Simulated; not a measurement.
AuS (rocksalt structure)

Level of theory: DFT, r²SCAN, scalar-relativistic, no spin polarisation; plane waves to 500 eV with PAW datasets, 12×12×12 k-mesh, Gaussian smearing of 0.05 eV; PAW files: the program's generated set soft_2.

```cif
data_structure
_symmetry_space_group_name_H-M 'Fm-3m'
_symmetry_Int_Tables_number 225
_cell_length_a 5.2306
_cell_length_b 5.2306
_cell_length_c 5.2306
_cell_angle_alpha 90.000
_cell_angle_beta 90.000
_cell_angle_gamma 90.000
_cell_volume 143.10
loop_
_atom_site_label
_atom_site_type_symbol
_atom_site_symmetry_multiplicity
_atom_site_Wyckoff_symbol
_atom_site_fract_x
_atom_site_fract_y
_atom_site_fract_z
_atom_site_occupancy
Au1 Au 4 b 0.50000 0.00000 0.00000 1
S1 S 4 a 0.00000 0.00000 0.00000 1
```

The cell came from substitution into a structure type; no database entry of this phase was matched, which doesn't show that none exists.

Task: Which orbitals carry the states at the Fermi level, and how many states are there?

Result: Within 0.1 eV of it: S 3p 60 %, Au 5d 33 % (shares among the projected shells; no valence p shell of Au is among them). The density of states at the Fermi level is about 0.88 states/eV per cell, averaged over 0.3 eV.

Density of states (tetrahedra, averaged over 0.3 eV; states/eV per cell of 2 atoms; energy in eV from the Fermi level; projections on Löwdin-orthogonalised atomic orbitals, summed over sites):

```csv
E,total,Au 5d,S 3p,Au 6s,S 3s
-6.70,1.6,0.5,0.8,0.2,0.0
-6.40,1.3,0.5,0.6,0.1,0.0
-6.10,3.8,2.3,1.5,0.0,0.0
-5.80,4.6,2.5,2.0,0.0,0.0
-5.50,2.8,1.9,0.9,0.0,0.0
-5.20,1.8,1.4,0.4,0.0,0.0
-4.90,0.9,0.7,0.2,0.0,0.0
-4.60,0.7,0.7,0.1,0.0,0.0
-4.30,2.2,2.1,0.1,0.0,0.0
-4.00,4.6,4.2,0.3,0.0,0.0
-3.70,5.8,5.5,0.2,0.0,0.0
-3.40,1.1,0.8,0.2,0.1,0.0
-3.10,4.4,3.0,0.8,0.4,0.1
-2.80,1.7,0.9,0.5,0.2,0.1
-2.50,1.3,0.6,0.5,0.1,0.1
-2.20,1.1,0.5,0.5,0.1,0.0
-1.90,1.5,0.5,0.8,0.0,0.0
-1.60,1.3,0.4,0.8,0.0,0.0
-1.30,1.1,0.4,0.6,0.0,0.0
-1.00,1.0,0.3,0.6,0.0,0.0
-0.70,1.0,0.3,0.5,0.0,0.0
-0.40,0.9,0.3,0.5,0.0,0.0
-0.10,0.9,0.3,0.5,0.0,0.0
0.20,0.9,0.3,0.5,0.1,0.0
0.50,0.8,0.2,0.5,0.1,0.0
0.80,0.8,0.2,0.5,0.1,0.0
1.10,0.8,0.2,0.5,0.1,0.0
1.40,0.3,0.1,0.1,0.1,0.0
1.70,0.2,0.0,0.0,0.1,0.0
2.00,0.2,0.0,0.1,0.1,0.0
2.30,0.3,0.0,0.1,0.1,0.0
2.60,0.3,0.0,0.1,0.1,0.0
2.90,0.3,0.0,0.1,0.2,0.0
3.20,0.4,0.0,0.1,0.2,0.0
3.50,0.5,0.0,0.1,0.2,0.0
3.80,0.7,0.0,0.2,0.3,0.0
4.10,1.0,0.0,0.3,0.4,0.0
```

With 25 valence electrons in the calculation's cell and no magnetic order, the bands, two electrons each, can't all be full or empty: band theory demands a metal.

No spin–orbit coupling, a notable omission for heavy elements. Spin polarisation wasn't tried.

Time and hardware: the r2SCAN single point behind this (2 atoms in its input) took 16 s on 2 threads of Arm Neoverse V1, with a peak memory of 0.44 GiB. Command: `dft run input.yaml --threads 2 --pin off --max-ram 2662MiB --backend cpu --events-out ev --progress --plain --runs-dir out`. The host was shared, so the time is rough. The program was a development build.
